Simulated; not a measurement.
The system is CuO.

```xyz
2
Lattice="2.5526 0.0000 0.0000 0.0000 2.5526 0.0000 0.0000 0.0000 2.5526" Properties=species:S:1:pos:R:3 pbc="T T T"
Cu    0.0000    0.0000    0.0000
O     1.2763    1.2763    1.2763
```

Measurements of this composition are mostly on another form, of space group No. 15.

```yaml
Program: an electronic-structure code
Task: relaxation of cell and atoms
Functional: PBEsol
Potentials_or_basis: all-electron LAPW, scalar-relativistic
Basis_error_allowed: 0.002 eV/atom
k_mesh: 8 × 8 × 8
Occupations: fermi-dirac, width 0.05 eV
Spin: no spin polarisation
```

At the start: volume 8.32 Å³/atom.

How do energy, volume and symmetry change on relaxing?

Over 5 steps the energy falls by 10.5 meV/atom and the volume is 8.68 Å³/atom (+4.4 %); space group Pm-3m (No. 221, to 0.05 Å).

The path:
```csv
step,energy change (eV),largest force (eV/Å),volume (Å³)
1,0.0000,0.0000,16.63
2,-0.0150,0.0000,16.96
3,-0.0209,0.0000,17.33
4,-0.0209,0.0000,17.36
5,-0.0209,0.0000,17.36
```

Final structure:
```yaml
crystal:
  lattice:
    - [2.58924, 0.00000, 0.00000]
    - [0.00000, 2.58924, 0.00000]
    - [0.00000, 0.00000, 2.58924]
  atoms:
    - { symbol: Cu, position: [0.00000, 0.00000, 0.00000] }
    - { symbol: O, position: [0.50000, 0.50000, 0.50000] }
```

Caveat: the k mesh is thin for a metal, which can move the energy by tens of meV per atom; the run has no spin polarisation.

Cost: the PBEsol cell relaxation behind this (2 atoms in its input) needed 33 s of wall time on one thread of Intel Xeon at 2.5 GHz (Skylake/Cascade Lake), with a peak memory of 0.3 GiB. The command was `dft run input.yaml --threads 1 --pin off --max-ram 3072MiB --backend cpu --events-out ev --progress --plain --runs-dir out`. The host was shared with other jobs. The program was a development build.
